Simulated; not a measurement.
# What DFT gives for NbAgO₃

```
CELL_PARAMETERS angstrom
3.82282 0.00000 0.00000
0.00000 3.82282 0.00000
0.00000 0.00000 3.82282
ATOMIC_POSITIONS crystal
Nb 0.50000 0.50000 0.50000
Ag 0.00000 0.00000 0.00000
O 0.50000 0.50000 0.00000
O 0.00000 0.50000 0.50000
O 0.50000 0.00000 0.50000
```

Method: PBE, with U_eff = 3.23 eV on Nb d (all-electron-ortho-atomic projectors), spin-orbit coupling; PAW, plane waves to 420 eV, 6×6×6 Γ-centred mesh, fermi-dirac occupations (width 0.1 eV), atoms fixed.

The state carries no moments; the state need not be the lowest.

Problem. What is the character of the valence top and the conduction bottom?

Solution. Within 0.7 eV of the edges, the states project mainly on Ag d (51 %) and O p (47 %) below the gap and on Nb d (89 %) above it.

Problem. Are the atoms at rest?

Solution. The forces vanish by the symmetry of the sites.

Problem. Give the Bader charges.

Solution. Bader charges in e: Nb +2.93, Ag +0.70, O -1.21. In the mean Nb gives up most and O takes most.

Problem. What is the band gap?

Solution. The gap is 1.90 eV, indirect (the least direct gap found is 1.96 eV). A semilocal functional usually gives too small a gap.

Origin: a known structure type with other elements, at an estimated volume, so it need not be a known compound. Caveats: atoms or cell far from equilibrium; the SCF threshold is loose for a stress.

Cost: the run behind this (5 atoms in its input) needed 2 min of wall time on 2 threads of Intel Xeon Platinum 8259CL (Skylake/Cascade Lake). Launch command: `dft run input.yaml --threads 2 --pin off --max-ram 5120MiB --backend cpu --events-out ev --progress --plain --runs-dir out`. The host was shared with other jobs. The program was a development build.
